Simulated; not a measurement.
Level of theory: DFT PBE, scalar-relativistic, plane waves, PAW. Settings: cutoff 420 eV, Γ-centred meshes spaced at most about 0.3 Å⁻¹ (2π included), Gaussian smearing. No spin polarisation in the final relaxations.

All energies are static (0 K, no zero-point motion). All come from trial cells, and lower structures may exist.

Question: These unrelaxed guesses for AlAs are each relaxed within their symmetry. Order them by the energy at which they end, lowest first.
A.

```
CELL_PARAMETERS angstrom
7.17888 0.00000 0.00000
0.00000 7.76521 0.00000
0.00000 0.00000 6.74212
ATOMIC_POSITIONS crystal
Al 0.83543 0.13450 0.42509
Al 0.83543 0.86550 0.92509
Al 0.16457 0.86550 0.57491
Al 0.16457 0.13450 0.07491
Al 0.66457 0.36550 0.92509
Al 0.33543 0.63450 0.07491
Al 0.66457 0.63450 0.42509
Al 0.33543 0.36550 0.57491
As 0.16457 0.86550 0.92509
As 0.83543 0.13450 0.07491
As 0.16457 0.13450 0.42509
As 0.83543 0.86550 0.57491
As 0.33543 0.63450 0.42509
As 0.33543 0.36550 0.92509
As 0.66457 0.36550 0.57491
As 0.66457 0.63450 0.07491
```

B.

```
CELL_PARAMETERS angstrom
0.00000 5.10773 5.10773
5.10773 0.00000 5.10773
5.10773 5.10773 0.00000
ATOMIC_POSITIONS crystal
Al 0.75000 0.75000 0.75000
Al 0.11402 0.65795 0.11402
Al 0.11402 0.11402 0.11402
Al 0.65795 0.11402 0.11402
Al 0.11402 0.11402 0.65795
As 0.88598 0.88598 0.34205
As 0.88598 0.88598 0.88598
As 0.34205 0.88598 0.88598
As 0.88598 0.34205 0.88598
As 0.25000 0.25000 0.25000
```

Answer: A (ends in Pbcn, 0 meV/atom), B (ends in F-43m, 77 meV/atom).

Cells relaxed within their symmetry can be saddle points. The part of the Crystallography Open Database at hand lists AlAs in space group No. 216; sharing a group (F-43m) doesn't make a cell the listed structure. Some structure types and database cells were kept out of the candidates from the start, so a known form may be missing.

Of two of the runs behind this (PBE cell relaxation; inputs of 10 to 16 atoms), the shorter took 1.9 min of wall time and the longer 10 min, on one thread of Arm Neoverse V1. Launch command: `dft run input.yaml --threads 1 --pin off --max-ram 2560MiB --backend cpu --events-out ev --progress --plain --runs-dir out`. The hosts were shared, and the program was a development build.
